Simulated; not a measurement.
Relaxed bulk HfB2, space group P6/mmm (No. 191):

```yaml
crystal:
  lattice:
    - [3.14517, 0.00000, 0.00000]
    - [-1.57258, 2.72380, 0.00000]
    - [0.00000, 0.00000, 3.48703]
  atoms:
    - { symbol: Hf, position: [0.00000, 0.00000, 0.00000] }
    - { symbol: B, position: [0.33333, 0.66667, 0.50000] }
    - { symbol: B, position: [0.66667, 0.33333, 0.50000] }
```

Miller indices refer to the conventional cell of P6/mmm (No. 191), a = 3.145 Å, b = 3.145 Å, c = 3.487 Å, α = 90.00°, β = 90.00°, γ = 120.00°.

The (101) slab of 15 planes, 9.3 Å thick with 15 Å of vacuum as cut; outer planes B (top) and B (bottom).

Computed with an electronic-structure code, DFT PBE, scalar-relativistic, plane waves, PAW. Cutoff 420 eV; k points 12×8×1 on the computed 15-atom cell (Γ-centred); Gaussian smearing, width 0.10 eV; no spin polarisation. A dipole correction removes the field between periodic images along c.

The work function is left out: read from the slab's Fermi level and from the bulk's it differs by over 0.3 eV, so the slab is too thin for it. The slab's inner planes relax by over 3 % too, so it holds no bulk-like region.

Results for the relaxed slab:

| Item | Value |
| --- | --- |
| Surface energy (mean of both faces) | 2.96 J/m² |

Relaxation lowers the energy by 0.197 J/m² a face; the largest move is 0.173 Å.

```
plane (bottom to top)  atoms  spacing to next, bulk (Å)  relaxed (Å)  change (%)
                    1      B                      0.358        0.245       -31.5
                    2     Hf                      0.358        0.270       -24.5
                    3      B                      1.431        1.494        +4.4
                    4      B                      0.358        0.410       +14.7
                    5     Hf                      0.358        0.299       -16.6
                    6      B                      1.431        1.466        +2.4
                    7      B                      0.358        0.353        -1.2
                    8     Hf                      0.358        0.353        -1.2
                    9      B                      1.431        1.466        +2.4
                   10      B                      0.358        0.299       -16.6
                   11     Hf                      0.358        0.410       +14.7
                   12      B                      1.431        1.494        +4.4
                   13      B                      0.358        0.270       -24.5
                   14     Hf                      0.358        0.245       -31.5
                   15      B
```

With no bulk-like middle, the error of these values can't be bounded. Other terminations of this plane can be more stable.

Spin-orbit coupling is left out, which matters for the bands of heavy elements.

γ = (E_slab − N·E_bulk)/2A = 5.139 eV / (2 × 13.92 Å²) = 184.6 meV/Å² = 2.96 J/m², with N = 15 atoms.

Wall time of the runs, where recorded: PBE cell relaxation (3 atoms), 11 s; PBE single point (2 runs, 3 to 15 atoms), 7.6 to 76 s each; PBE relaxation (15 atoms), 7.5 min. They ran on 4 threads of AMD EPYC 7R13 (Zen 3). Launch command: `dft run input.yaml --threads 4 --pin off --max-ram 10240MiB --backend cpu --events-out ev --progress --plain --runs-dir out`. This isn't a like-for-like benchmark. The hosts were shared, and the program was a development build.
